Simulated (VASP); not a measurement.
The system is GaF.

```
Ga F
1.0
     0.00000    2.57696    2.57696
     2.57696    0.00000    2.57696
     2.57696    2.57696    0.00000
Ga F
1 1
Direct
  0.25000 0.25000 0.25000
  0.00000 0.00000 0.00000
```

The cell was built by a generator and needn't be a form met in nature.

```yaml
Program: VASP 6.6.1
Task: relaxation of cell and atoms
Functional: B3LYP
Potentials_or_basis: VASP PAW PBE potentials, release 64 (Ga_d, F)
Cutoff: 600 eV
k_mesh: 5 × 5 × 5
Occupations: fermi-dirac, width 0.05 eV
Spin: no spin polarisation
```

At the start: pressure 16.8 GPa; volume 17.11 Å³/atom.

**Question.** How do energy, volume and symmetry change on relaxing?

**Answer.** Over 4 steps the energy falls by 261.8 meV/atom and the volume is 23.54 Å³/atom (+37.5 %); space group F-43m (No. 216, to 0.05 Å).

The path:
```
step  energy change (eV)  largest force (eV/Å)  pressure (GPa)  volume (Å³)
   1              0.0000                0.0000           16.82        34.23
   2             -0.5019                0.0000            2.31        43.92
   3             -0.5165                0.0000           -1.20        48.98
   4             -0.5237                0.0000           -0.02        47.08
```

Final structure:
```yaml
crystal:
  lattice:
    - [0.00000, 2.86590, 2.86590]
    - [2.86590, 0.00000, 2.86590]
    - [2.86590, 2.86590, 0.00000]
  atoms:
    - { symbol: Ga, position: [0.25000, 0.25000, 0.25000] }
    - { symbol: F, position: [0.00000, 0.00000, 0.00000] }
```

Caveat: the k mesh is coarse (spacing up to 0.42 Å⁻¹), so the values aren't converged, least of all with exact exchange; the volume moved by over 15 % at a fixed basis, so the end points are rough; the PAW data sets were made with another functional, which shifts forces and pressure a little.

The B3LYP cell relaxation behind this (2 atoms in its input) took 30 min (wall time) on one MPI rank of Intel Xeon Platinum 8488C (Sapphire Rapids). Command: `mpirun -np 1 vasp_std > vasp.out`. The host was shared, so the time is rough.
